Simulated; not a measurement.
## Relaxing nickel (hcp)

Level of theory: DFT, PBEsol, plane waves (420 eV) with PAW, scalar-relativistic. The PAW files were generated under PBE, with cores re-solved for the functional.

k-point mesh 14×14×8, Fermi-Dirac smearing 0.05 eV, starting moments 0.80 ×2 μB. Cell and atoms relax.

Starting structure:

```yaml
crystal:
  lattice:
    - [2.491755966, 0.0, 0.0]
    - [-1.245877983, 2.1579239666, 0.0]
    - [0.0, 0.0, 4.0690374925]
  atoms:
    - { symbol: Ni, position: [0.3333333333, 0.6666666667, 0.25], spin: 0.8 }
    - { symbol: Ni, position: [0.6666666667, 0.3333333333, 0.75], spin: 0.8 }
hamiltonian:
  xc: pbesol
  pseudopotentials:
    kind: paw
    paw:
      Ni: "pseudopotentials/Ni.paw"
basis:
  ecutwfc: 420
  fft_grid_basis: typed
kpoints:
  mp_grid: { grid: [14, 14, 8], shift: [0, 0, 0] }
magnetization:
  spin_polarized: true
scf:
  occupations: { method: fermi_dirac, width: 0.05 }
relax:
  max_steps: 60
  f_tol: 0.01
  cell: {}
```

The pressure at the start is -9.8 GPa. By how much does the volume change?

From 10.94 to 10.41 Å³ per atom, -4.8 %. The final cell has a = 2.448 Å, c = 4.014 Å (c/a = 1.640).

How much energy does the relaxation gain?

16.9 meV per atom.

Which magnetic state does it end in?

ferromagnetic, net 0.63 μB per atom; moments 0.66 ×2 μB.

Time and hardware: the PBEsol relaxation behind this (2 atoms in its input) took 35 s on 2 threads (processor not recorded). The program was a development build.
